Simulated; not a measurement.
Computed with DFT PBE, scalar-relativistic, plane waves, PAW. All cells share a 420 eV cutoff and Γ-centred k meshes spaced at most about 0.3 Å⁻¹ (about 0.25 or finer for metals, 2π included). No spin polarisation.

These are static total energies at zero pressure.

Two forms of Zr3AlN4 were relaxed alike.

A.

```yaml
crystal:
  lattice:
    - [3.20302, -4.50580, 0.00000]
    - [3.20302, 4.50580, 0.00000]
    - [0.00000, 0.00000, 3.14514]
  atoms:
    - { symbol: Zr, position: [0.00000, 0.00000, 0.50000] }
    - { symbol: Zr, position: [0.00000, 0.50000, 0.00000] }
    - { symbol: Zr, position: [0.50000, 0.00000, 0.00000] }
    - { symbol: Al, position: [0.50000, 0.50000, 0.50000] }
    - { symbol: N, position: [0.27601, 0.27601, 0.00000] }
    - { symbol: N, position: [0.26284, 0.73716, 0.50000] }
    - { symbol: N, position: [0.72399, 0.72399, 0.00000] }
    - { symbol: N, position: [0.73716, 0.26284, 0.50000] }
```

B.

```yaml
crystal:
  lattice:
    - [3.14016, 0.00000, 0.00000]
    - [0.00000, 4.51269, 0.00000]
    - [0.00000, 0.00000, 6.43329]
  atoms:
    - { symbol: Zr, position: [0.50000, 0.50000, 0.25128] }
    - { symbol: Zr, position: [0.00000, 0.00000, 0.50000] }
    - { symbol: Zr, position: [0.50000, 0.50000, 0.74872] }
    - { symbol: Al, position: [0.00000, 0.00000, 0.00000] }
    - { symbol: N, position: [0.00000, 0.50000, 0.50000] }
    - { symbol: N, position: [0.50000, 0.00000, 0.78285] }
    - { symbol: N, position: [0.00000, 0.50000, 0.00000] }
    - { symbol: N, position: [0.50000, 0.00000, 0.21715] }
```

**Question.** Which form is favoured at zero pressure, and by what margin per atom?

**Answer.** B is lower, by 19 meV/atom. A has Zr and Al ordered on rock salt sites, space group Cmmm (No. 65), 11.3 Å³/atom and no gap on its mesh; B has Zr and Al ordered on rock salt sites, space group Pmmm (No. 47), 11.4 Å³/atom and no gap. In A, Zr on a site of symmetry mmm has 6 N at 2.37 Å, 10 Zr at 3.15–3.18 Å and 2 Al at 3.20 Å; Al has 6 N at 2.13–2.14 Å, 2 Al at 3.15 Å and 10 Zr at 3.18–3.20 Å; N on a site of symmetry 2mm has 2 Al at 2.13 Å and 4 Zr at 2.26–2.37 Å; 2 more sites not described. In B, Zr on a site of symmetry mm2 has 6 N at 2.24–2.27 Å, 8 Zr at 3.14–3.23 Å and 4 Al at 3.19 Å; Al is surrounded by 4 N at 2.10 Å, 2 N at 2.26 Å, 2 Al at 3.14 Å and 10 Zr at 3.19–3.22 Å; around N on a site of symmetry mmm lie 6 Zr at 2.24–2.26 Å; 3 more sites not described. Both come from invented guesses. The lowest form computed isn't among them: it has Zr and Al ordered on rock salt sites, space group R-3m (No. 166), 11.3 Å³/atom and lies 18 meV/atom below the best shown.

For metals, differences of a few meV/atom aren't resolved. Cells relaxed within their symmetry can be saddle points. Some types were kept out of the candidates beforehand, so the set may lack a known form.
